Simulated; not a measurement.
Method: DFT PBE, scalar-relativistic, plane waves, PAW. Settings: cutoff 420 eV, Γ-centred meshes spaced at most about 0.3 Å⁻¹ (2π included), Gaussian smearing. No spin polarisation.

These are static total energies at zero pressure.

Two relaxed structures of Cd5Se2S3:

A. Space group I-4m2 (No. 119), tetragonal, a = 4.268 Å, c = 30.124 Å. Cd on a site of symmetry 2mm has 2 S at 2.58 Å and 2 Se at 2.67 Å; Cd on a site of symmetry -4m2 has 4 Se at 2.67 Å; Cd on a second site of symmetry 2mm is surrounded by 4 S at 2.58 Å; Se is surrounded by 4 Cd at 2.67 Å; S on a site of symmetry 2mm is surrounded by 4 Cd at 2.58 Å; 1 more site not described.

B. Space group R3m (No. 160), trigonal, a = 4.264 Å, c = 52.312 Å. Around Cd on its first site lie 1 S at 2.56 Å and 3 Se at 2.65 Å; around Cd on its second site lie 4 S at 2.57–2.59 Å; Cd on its third site has 4 S at 2.57–2.59 Å; Se on its first site is surrounded by 4 Cd at 2.65–2.68 Å; S on its first site is surrounded by 4 Cd at 2.56–2.59 Å; 5 more sites not described.

Question: Which would you expect to be lower, and how large is the difference?

Answer: They are level within the accuracy (3 meV/atom apart, with A the lower in these runs). A has Se and S ordered on zinc blende sites, space group I-4m2 (No. 119), 27.4 Å³/atom and a gap of 0.74 eV on its mesh; B has Se and S ordered on zinc blende sites, space group R3m (No. 160), 27.5 Å³/atom and a gap of 0.58 eV. Both come from invented guesses.

Kohn–Sham gaps at this level usually fall short of measured ones. Cells relaxed within their symmetry can be saddle points.
